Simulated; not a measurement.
Method: PBE, no spin polarisation; PAW, plane waves to 420 eV, 7×7×4 Γ-centred mesh, gaussian occupations (width 0.0147 eV), atoms fixed.

Computed maps in the lattice plane spanned by b (left to right, 4.45 Å, 13 points from zero) and c (bottom to top, 7.41 Å, 22 points from zero), 90° apart, at height 0.333 along a. The fields are smooth PAW ones with compensation charges, not the true ones near nuclei.

Valence density. Digits on a logarithmic scale: 0 up to 0.03 e/Å³, each further digit a factor of 1.6, 9 from 1.3 e/Å³ up:
```
2343311101111
2333321100011
3344322111112
3444432211223
4455443222233
4455443456434
4444444799944
3444334999953
3333333899943
2222223489532
2212223344432
2211233455443
3212234566554
3222345677765
4322356777775
4322457743776
4322357754776
3222346777765
3222345677654
2222234455543
2333222333322
2343321122111
```

The cell is SrMg2P2. Which atoms lie within 0.2 Å of this plane, and where (fractions of b and c)?

Mg at (0.67, 0.63), P at (0.67, 0.26). The whole cell:
```xyz
5
Lattice="4.4475 0.0000 0.0000 -2.2238 3.8517 0.0000 0.0000 0.0000 7.4094" Properties=species:S:1:pos:R:3 pbc="T T T"
Mg   -0.0002    2.5679    4.6576
Mg    2.2240    1.2838    2.7519
P    -0.0002    2.5679    1.9050
P     2.2240    1.2838    5.5045
Sr    0.0000    0.0000    0.0000
```

Origin: a known structure type with other elements, at an estimated volume, so it need not be a known compound.

Cost: the run behind this (5 atoms in its input) took 48 s of wall time on one thread (processor not recorded). The command was `dft run input.yaml --threads 1 --pin off --max-ram 2560MiB --backend cpu --events-out ev --progress --plain --runs-dir out`. The program was a development build.
